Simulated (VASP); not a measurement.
# SrO: training a machine-learned force field on the fly

SrO, Fm-3m (no. 225), 16 atoms in the cell. PBE, on-the-fly training of a machine-learned force field; PAW potentials Sr_sv, O (PBE set).

Ensemble: NpT.

## Input

INCAR.step1:
```
  GGA = PE
  PREC = Normal
  ENCUT = 520
  EDIFF = 1E-5
  NELM = 60
  ALGO = Normal
  LREAL = Auto
  LASPH = T
  ISMEAR = 0
  SIGMA = 0.05
  ISYM = 0
  LWAVE = F
  LCHARG = F
  IBRION = 0
  NSW = 4000
  POTIM = 1.0
  TEBEG = 150
  TEEND = 650
  MDALGO = 3
  ISIF = 3
  LANGEVIN_GAMMA = 10 10
  LANGEVIN_GAMMA_L = 10
  PMASS = 100
  RANDOM_SEED = 268442 0 0
  ML_LMLFF = T
  ML_MODE = train
  KPAR = 4
  NCORE = 2
```

INCAR.step2:
```
  GGA = PE
  PREC = Normal
  ENCUT = 520
  EDIFF = 1E-5
  NELM = 60
  ALGO = Normal
  LREAL = Auto
  LASPH = T
  ISMEAR = 0
  SIGMA = 0.05
  ISYM = 0
  LWAVE = F
  LCHARG = F
  ML_LMLFF = T
  ML_MODE = refit
  KPAR = 4
  NCORE = 2
```

KPOINTS:
```
k-points
0
Monkhorst-Pack
  2 2 2
```

POSCAR:
```
SrO
1.0
    0.0000000000      5.1326000000      5.1326000000
    5.1326000000      0.0000000000      5.1326000000
    5.1326000000      5.1326000000      0.0000000000
Sr O
8 8
Direct
    0.2500000000      0.2500000000      0.2500000000
    0.2500000000      0.2500000000      0.7500000000
    0.2500000000      0.7500000000      0.2500000000
    0.2500000000      0.7500000000      0.7500000000
    0.7500000000      0.2500000000      0.2500000000
    0.7500000000      0.2500000000      0.7500000000
    0.7500000000      0.7500000000      0.2500000000
    0.7500000000      0.7500000000      0.7500000000
    0.0000000000      0.0000000000      0.0000000000
    0.0000000000      0.0000000000      0.5000000000
    0.0000000000      0.5000000000      0.0000000000
    0.0000000000      0.5000000000      0.5000000000
    0.5000000000      0.0000000000      0.0000000000
    0.5000000000      0.0000000000      0.5000000000
    0.5000000000      0.5000000000      0.0000000000
    0.5000000000      0.5000000000      0.5000000000
```

Commands (each step's output is kept before the next begins):
```
cat potpaw_PBE.64/Sr_sv/POTCAR potpaw_PBE.64/O/POTCAR > POTCAR
cp INCAR.step1 INCAR
mpirun -np 8 vasp_std > vasp.out
cp ML_ABN ../ML_AB1
cp ML_FFN ../ML_FFB
cp ML_ABN ML_AB
cp INCAR.step2 INCAR
mpirun -np 8 vasp_std > vasp.out
cp ML_FFN ../ML_FF
```

## Result

- Force error on the training data (eV/Å): 0.0042
- Energy error on the training data (eV/atom): 0.00005
- Steps with first-principles forces: 109
- Steps in all: 1893

Stages of the training:

| From (K) | To (K) | Steps | With first-principles forces | Force error (eV/Å) |
|---|---|---|---|---|
| 150 | 650 | 1893 | 109 | 0.0049 |

Its time limit ended the stage from 150 to 650 K at step 1893 of 4000, near 387 K.

The force field was trained in 1893 steps, 109 of them with a first-principles calculation.

VASP 6.6.1 took 4511 s on 8 cores (Intel Xeon Platinum 8259CL @ 2.50GHz (Skylake/Cascade Lake)), a shared host.
